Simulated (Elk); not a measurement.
A metal with nuclear charge 82.26 (Pb–Bi)

Fractional nuclear charges stand for the mean of neighbouring elements (the virtual-crystal approximation); no such atom exists.

Elk 11.2.3 (with local patches), all-electron APW+lo, PBEsol, scalar-relativistic bands, R·Kmax = 7.5, lmax = 8, energies extrapolated to zero smearing, Fermi–Dirac smearing of 0.054 eV, spheres of 2.60 bohr, meshes bcc 14×14×14, fcc 13×13×13, hcp 13×13×7; all structures at 30.02 Å³/atom, hcp at c/a = 1.62. For eight real non-magnetic metals such differences agreed with a second LAPW code within 2 meV/atom on the same meshes, but the meshes themselves leave up to 10 meV/atom. N(EF) comes from the interpolated density of states. The volume was set, not relaxed.

```csv
structure,"E − E(bcc, no spin) (meV/atom)","N(EF), interpolated DOS (states/eV/atom)"
bcc,0.0,?
fcc,-14.5,0.52
hcp,-26.3,0.51
```

(1) Give the missing entry: row "bcc", column "N(EF), interpolated DOS (states/eV/atom)".

Results:

(1) 0.60.

Run times: 3 timed runs behind this took 21 to 52 s of wall time each, on one thread of Arm Neoverse N1. Launch command: `OMP_NUM_THREADS=1 elk`. The hosts were shared with other jobs, which can slow a run.
